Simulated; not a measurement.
## Notes on Te$_{2}$W

```
Te W
1.0
     0.02276    3.86071    0.01277
     3.89420    0.02276   -0.07676
     2.05318    1.92598   -4.82417
Te W
2 1
Cartesian
  1.8752 1.8925 -1.7990
  3.9412 3.9200 -3.0509
  0.1961 3.9151 -0.1601
```

Method: PBE, no spin polarisation; PAW, plane waves to 420 eV, 5×5×4 (shifted by 0, 0, 0.5 steps) mesh, fermi-dirac occupations (width 0.1 eV), atoms fixed.

Contacts: Te–W at 2.82 Å: least valence density 0.39 e/Å³ and ELF 0.43 there. Te–Te at 2.88 Å: least valence density 0.35 e/Å³ and ELF 0.45 there. Both are smooth PAW fields, read partly inside the augmentation spheres.
Formation energy: 1.37 eV an atom against the elements' usual phases (free molecules for gases, crystals otherwise, with no correction for O₂ or N₂), so at this geometry it isn't bound against them. Relaxing would lower it.
Charges: Bader charges in e: Te -0.26 to -0.17, W +0.43. In the mean W gives up most and Te takes most, against the order of Pauling's electronegativities.
At the Fermi level: It is a metal, with about 4.4 states/eV a cell as the mean within 0.25 eV of the Fermi level, mostly W d (72 %) and Te p (13 %).

Origin: a cell with some sites substituted, so it need not be a known compound. Caveats: many states at the Fermi level without spin polarisation, so a magnetic state may lie lower; the k mesh is coarse if the cell is a metal; atoms or cell far from equilibrium.

Cost: the run behind this (3 atoms in its input) took 16 s of wall time on 2 threads (processor not recorded). The program was a development build.
